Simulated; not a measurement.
# CuO (P4_2/mmc): equation of state

How stiff is CuO in PBE, and what volume does it want? The cell is scaled to several volumes.

Program: an electronic-structure code. These are calculated values, not measurements. Logs are shortened: lines on timing, memory, paths and dates and some standing lists are left out, and cuts for length are marked.

## 1. The structure

The structure is tetragonal, space group P4_2/mmc (No. 131). Conventional cell: a = 3.422 Å, b = 3.422 Å, c = 4.260 Å, α = 90.00°, β = 90.00°, γ = 90.00°. Cu (site symmetry mmm) has 4 O at 2.02 Å as nearest neighbours. Around O (site symmetry -4m2) lie 4 Cu at 2.02 Å and 2 O at 2.13 Å.

Measurements of this composition are mostly on another form, of space group No. 15.

## 2. Equation of state, PBE

Potentials or basis: all-electron LAPW, scalar-relativistic.

This step only gathers the single runs of the series.

What came out:

* Equilibrium volume: 12.19 Å³/atom
* Bulk modulus at fixed shape and positions: 126 GPa
* Pressure derivative of the bulk modulus: 4.7

Energy against volume, from the lowest point:
```csv
volume (Å³/atom),energy (meV/atom)
11.725,7.36
11.974,1.46
12.224,0.00
12.473,2.49
12.722,8.51
12.972,17.66
13.221,29.59
```

Caveat: the cell was scaled at fixed shape and fractional positions, which overstates the stiffness of a crystal with free parameters, most of all of layers and chains; the run has no spin polarisation.

The PBE equation of state behind this (4 atoms in its input) took 7.3 min (wall time) on 2 threads of AMD EPYC (Zen 3). The host was shared, and the program was a development build.
